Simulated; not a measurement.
A relaxation of cell and atoms of In2AsN as one 8-atom ordering (P-4m2) on the zincblende lattice with a PAW code, at the level PBE. The starting cell was estimated from covalent radii.

```yaml
crystal:
  lattice:
    - [3.7482092044, 0.0, 0.0]
    - [0.0, 3.7482092044, 0.0]
    - [0.0, 0.0, 10.601536583]
  atoms:
    - { symbol: "N", position: [0.5, 0.0, 0.125] }
    - { symbol: In, position: [0.5, 0.5, 0.0] }
    - { symbol: "N", position: [0.0, 0.5, 0.875] }
    - { symbol: In, position: [0.0, 0.0, 0.75] }
    - { symbol: As, position: [0.5, 0.0, 0.625] }
    - { symbol: In, position: [0.5, 0.5, 0.5] }
    - { symbol: As, position: [0.0, 0.5, 0.375] }
    - { symbol: In, position: [0.0, 0.0, 0.25] }
kpoints:
  mp_grid: { grid: [6, 6, 2] }
hamiltonian:
  xc: pbe
scf:
  occupations: { method: fermi_dirac, width: 0.02 }
relax:
  f_tol: 0.005
  cell: {}
```

The trajectory has 11 recorded frames, each with positions in Å and forces in eV/Å. Some frames, the last among them, repeat a geometry solved again on a basis re-selected at its cell; pressure is positive in compression.

Step 1: energy 0.0 meV/atom from step 1, largest force component 5.923 eV/Å, pressure +26.09 GPa
```xyz
8
Lattice="3.7482 0.0000 0.0000 0.0000 3.7482 0.0000 0.0000 0.0000 10.6015" Properties=species:S:1:pos:R:3:forces:R:3 pbc="T T T"
N     1.8741    0.0000    1.3252    0.0000    0.0000   -0.1612
In    1.8741    1.8741    0.0000    0.0000    0.0000    0.0000
N     0.0000    1.8741    9.2763    0.0000    0.0000    0.1612
In    0.0000    0.0000    7.9512    0.0000    0.0000    5.9234
As    1.8741    0.0000    6.6260    0.0000    0.0000    0.6067
In    1.8741    1.8741    5.3008    0.0000    0.0000    0.0000
As    0.0000    1.8741    3.9756    0.0000    0.0000   -0.6067
In    0.0000    0.0000    2.6504    0.0000    0.0000   -5.9234
```

Step 2: energy -399.0 meV/atom from step 1, largest force component 2.671 eV/Å, pressure +10.62 GPa
```xyz
8
Lattice="3.8575 0.0000 0.0000 0.0000 3.8575 0.0000 0.0000 0.0000 10.8701" Properties=species:S:1:pos:R:3:forces:R:3 pbc="T T T"
N     1.9288    0.0000    1.3178    0.0000    0.0000   -0.6956
In    1.9288    1.9288    0.0000    0.0000    0.0000    0.0000
N     0.0000    1.9288    9.5523    0.0000    0.0000    0.6956
In    0.0000    0.0000    8.3522    0.0000    0.0000    2.6714
As    1.9288    0.0000    6.8652    0.0000    0.0000    0.7317
In    1.9288    1.9288    5.4350    0.0000    0.0000    0.0000
As    0.0000    1.9288    4.0048    0.0000    0.0000   -0.7317
In    0.0000    0.0000    2.5179    0.0000    0.0000   -2.6714
```

Step 3: energy -558.4 meV/atom from step 1, largest force component 0.913 eV/Å, pressure +4.29 GPa
```xyz
8
Lattice="3.8861 0.0000 0.0000 0.0000 3.8861 0.0000 0.0000 0.0000 11.1333" Properties=species:S:1:pos:R:3:forces:R:3 pbc="T T T"
N     1.9431    0.0000    1.2199    0.0000    0.0000   -0.5119
In    1.9431    1.9431    0.0000    0.0000    0.0000    0.0000
N     0.0000    1.9431    9.9133    0.0000    0.0000    0.5119
In    0.0000    0.0000    8.7590    0.0000    0.0000    0.9133
As    1.9431    0.0000    7.1309    0.0000    0.0000    0.4828
In    1.9431    1.9431    5.5666    0.0000    0.0000    0.0000
As    0.0000    1.9431    4.0024    0.0000    0.0000   -0.4828
In    0.0000    0.0000    2.3743    0.0000    0.0000   -0.9133
```

Q: Estimate where the relaxation ends.

A:
Step 4: energy -601.6 meV/atom from step 1, largest force component 0.305 eV/Å, pressure -1.99 GPa
```xyz
8
Lattice="4.0001 0.0000 0.0000 0.0000 4.0001 0.0000 0.0000 0.0000 11.2353" Properties=species:S:1:pos:R:3:forces:R:3 pbc="T T T"
N     2.0000    0.0000    1.0925    0.0000    0.0000   -0.3055
In    2.0000    2.0000    0.0000    0.0000    0.0000    0.0000
N     0.0000    2.0000   10.1428    0.0000    0.0000    0.3055
In    0.0000    0.0000    9.0512    0.0000    0.0000   -0.2060
As    2.0000    0.0000    7.3366    0.0000    0.0000   -0.1137
In    2.0000    2.0000    5.6176    0.0000    0.0000    0.0000
As    0.0000    2.0000    3.8987    0.0000    0.0000    0.1137
In    0.0000    0.0000    2.1841    0.0000    0.0000    0.2060
```

Step 5: energy -608.6 meV/atom from step 1, largest force component 0.151 eV/Å, pressure +0.09 GPa
```xyz
8
Lattice="4.0132 0.0000 0.0000 0.0000 4.0132 0.0000 0.0000 0.0000 10.8309" Properties=species:S:1:pos:R:3:forces:R:3 pbc="T T T"
N     2.0066    0.0000    0.9974    0.0000    0.0000    0.1008
In    2.0066    2.0066    0.0000    0.0000    0.0000    0.0000
N     0.0000    2.0066    9.8335    0.0000    0.0000   -0.1008
In    0.0000    0.0000    8.7281    0.0000    0.0000    0.1508
As    2.0066    0.0000    7.0653    0.0000    0.0000    0.0063
In    2.0066    2.0066    5.4155    0.0000    0.0000    0.0000
As    0.0000    2.0066    3.7656    0.0000    0.0000   -0.0063
In    0.0000    0.0000    2.1028    0.0000    0.0000   -0.1508
```

Step 6: energy -609.1 meV/atom from step 1, largest force component 0.035 eV/Å, pressure +0.19 GPa
```xyz
8
Lattice="3.9973 0.0000 0.0000 0.0000 3.9973 0.0000 0.0000 0.0000 10.9068" Properties=species:S:1:pos:R:3:forces:R:3 pbc="T T T"
N     1.9987    0.0000    1.0149    0.0000    0.0000   -0.0223
In    1.9987    1.9987    0.0000    0.0000    0.0000    0.0000
N     0.0000    1.9987    9.8920    0.0000    0.0000    0.0223
In    0.0000    0.0000    8.8011    0.0000    0.0000   -0.0350
As    1.9987    0.0000    7.1213    0.0000    0.0000   -0.0135
In    1.9987    1.9987    5.4534    0.0000    0.0000    0.0000
As    0.0000    1.9987    3.7855    0.0000    0.0000    0.0135
In    0.0000    0.0000    2.1057    0.0000    0.0000    0.0350
```

Step 7: energy -609.1 meV/atom from step 1, largest force component 0.004 eV/Å, pressure 0.00 GPa
```xyz
8
Lattice="3.9999 0.0000 0.0000 0.0000 3.9999 0.0000 0.0000 0.0000 10.9201" Properties=species:S:1:pos:R:3:forces:R:3 pbc="T T T"
N     2.0000    0.0000    1.0167    0.0000    0.0000   -0.0003
In    2.0000    2.0000    0.0000    0.0000    0.0000    0.0000
N     0.0000    2.0000    9.9035    0.0000    0.0000    0.0003
In    0.0000    0.0000    8.8064    0.0000    0.0000   -0.0011
As    2.0000    0.0000    7.1261    0.0000    0.0000    0.0037
In    2.0000    2.0000    5.4601    0.0000    0.0000    0.0000
As    0.0000    2.0000    3.7941    0.0000    0.0000   -0.0037
In    0.0000    0.0000    2.1137    0.0000    0.0000    0.0011
```

Step 8: energy -615.2 meV/atom from step 1, largest force component 0.003 eV/Å, pressure +0.28 GPa
```xyz
8
Lattice="3.9999 0.0000 0.0000 0.0000 3.9999 0.0000 0.0000 0.0000 10.9201" Properties=species:S:1:pos:R:3:forces:R:3 pbc="T T T"
N     2.0000    0.0000    1.0167    0.0000    0.0000   -0.0034
In    2.0000    2.0000    0.0000    0.0000    0.0000    0.0000
N     0.0000    2.0000    9.9035    0.0000    0.0000    0.0034
In    0.0000    0.0000    8.8064    0.0000    0.0000    0.0003
As    2.0000    0.0000    7.1261    0.0000    0.0000    0.0031
In    2.0000    2.0000    5.4601    0.0000    0.0000    0.0000
As    0.0000    2.0000    3.7941    0.0000    0.0000   -0.0031
In    0.0000    0.0000    2.1137    0.0000    0.0000   -0.0003
```

Step 9: energy -615.2 meV/atom from step 1, largest force component 0.005 eV/Å, pressure +0.01 GPa
```xyz
8
Lattice="4.0081 0.0000 0.0000 0.0000 4.0081 0.0000 0.0000 0.0000 10.9125" Properties=species:S:1:pos:R:3:forces:R:3 pbc="T T T"
N     2.0041    0.0000    1.0140    0.0000    0.0000   -0.0039
In    2.0041    2.0041    0.0000    0.0000    0.0000    0.0000
N     0.0000    2.0041    9.8985    0.0000    0.0000    0.0039
In    0.0000    0.0000    8.8025    0.0000    0.0000   -0.0042
As    2.0041    0.0000    7.1220    0.0000    0.0000    0.0054
In    2.0041    2.0041    5.4563    0.0000    0.0000    0.0000
As    0.0000    2.0041    3.7905    0.0000    0.0000   -0.0054
In    0.0000    0.0000    2.1100    0.0000    0.0000    0.0042
```

Step 10: energy -615.2 meV/atom from step 1, largest force component 0.001 eV/Å, pressure 0.00 GPa
```xyz
8
Lattice="4.0084 0.0000 0.0000 0.0000 4.0084 0.0000 0.0000 0.0000 10.9121" Properties=species:S:1:pos:R:3:forces:R:3 pbc="T T T"
N     2.0042    0.0000    1.0132    0.0000    0.0000    0.0007
In    2.0042    2.0042    0.0000    0.0000    0.0000    0.0000
N     0.0000    2.0042    9.8988    0.0000    0.0000   -0.0007
In    0.0000    0.0000    8.8024    0.0000    0.0000   -0.0001
As    2.0042    0.0000    7.1223    0.0000    0.0000    0.0005
In    2.0042    2.0042    5.4560    0.0000    0.0000    0.0000
As    0.0000    2.0042    3.7898    0.0000    0.0000   -0.0005
In    0.0000    0.0000    2.1097    0.0000    0.0000    0.0001
```

Step 11: energy -615.3 meV/atom from step 1, largest force component 0.001 eV/Å, pressure 0.00 GPa
```xyz
8
Lattice="4.0084 0.0000 0.0000 0.0000 4.0084 0.0000 0.0000 0.0000 10.9121" Properties=species:S:1:pos:R:3:forces:R:3 pbc="T T T"
N     2.0042    0.0000    1.0132    0.0000    0.0000    0.0007
In    2.0042    2.0042    0.0000    0.0000    0.0000    0.0000
N     0.0000    2.0042    9.8988    0.0000    0.0000   -0.0007
In    0.0000    0.0000    8.8024    0.0000    0.0000   -0.0001
As    2.0042    0.0000    7.1223    0.0000    0.0000    0.0004
In    2.0042    2.0042    5.4560    0.0000    0.0000    0.0000
As    0.0000    2.0042    3.7898    0.0000    0.0000   -0.0004
In    0.0000    0.0000    2.1097    0.0000    0.0000    0.0001
```

In 9 steps the volume changed by +17.7 %; between the first SCF and the last, each on a basis chosen for its cell, the energy fell by 615 meV an atom. At the end: the symmetry is P-4m2 (No. 115, tetragonal); a = 4.008 Å, c = 10.912 Å in the conventional setting, 21.92 Å³ an atom. N is surrounded by 4 In at 2.25–2.28 Å; In is surrounded by 4 N at 2.25 Å; In is surrounded by 2 N at 2.28 Å and 2 As at 2.62 Å; As is surrounded by 4 In at 2.61–2.62 Å; In is surrounded by 4 As at 2.61 Å.

Command: `dft run input.yaml --threads 4 --pin off --max-ram 6451MiB --backend cpu --events-out ev --progress --plain --runs-dir out`. Wall time 42 s on 4 threads of Arm Neoverse V2 (shared host), load about 0.4 per core; peak host memory 0.57 GiB.

Values at 0 K without nuclear motion; spin polarisation is off, and the phase may be a hypothetical one.
